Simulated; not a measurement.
**CuNi: which magnetic state is lowest?**

All numbers below come from an electronic-structure code, DFT r2SCAN, scalar-relativistic, plane waves, PAW.

```
Ni Cu
1.0
     2.50822    0.00000    0.00000
     0.00000    2.50822    0.00000
     0.00000    0.00000    3.60364
Ni Cu
1 1
Direct
  0.00000 0.00000 0.00000
  0.50000 0.50000 0.50000
```

```json
{
  "plane-wave cutoff": "500 eV",
  "Γ-centred k-mesh": "16×16×12",
  "occupation rule": "Gaussian smearing, 0.1 eV",
  "list of starting moments (μB, in atom order)": "2.5 0",
  "check for lower electronic states after the SCF": "off"
}
```

All runs keep this geometry, which isn't relaxed for the lowest state (largest force there 0.000 eV/Å, pressure -6.9 GPa) and needn't be a stable compound; relaxing each order can shift differences of a few meV. r2SCAN tends to overstate moments in metals, so a weak moment here may be absent in the real material. Site moments are spin moments in atom-centred spheres that scale with the neighbour distance. The states are those that the runs reached from these starts; a lower one can exist. No antiferromagnetic start is among these.

Q: Order the starts by the energy of the state that they reach, lowest first.
A. large parallel starting moments
B. no spin

A: A (0.00 meV/atom), B (5.01 meV/atom).

```json
{"start": "no spin", "ends": "non-magnetic", "energy above lowest (meV/atom)": "5.01", "site moments (μB)": "none over 0.05", "gap on mesh (eV)": "metal", "P (GPa)": "-7.5"}
{"start": "large parallel starting moments", "ends": "ferromagnetic", "energy above lowest (meV/atom)": "0.00", "site moments (μB)": "Ni +0.38", "gap on mesh (eV)": "metal", "P (GPa)": "-6.9"}
```

Cost: 2 runs of about 2.7 core-minutes in all, on Arm Neoverse V1 (shared hosts).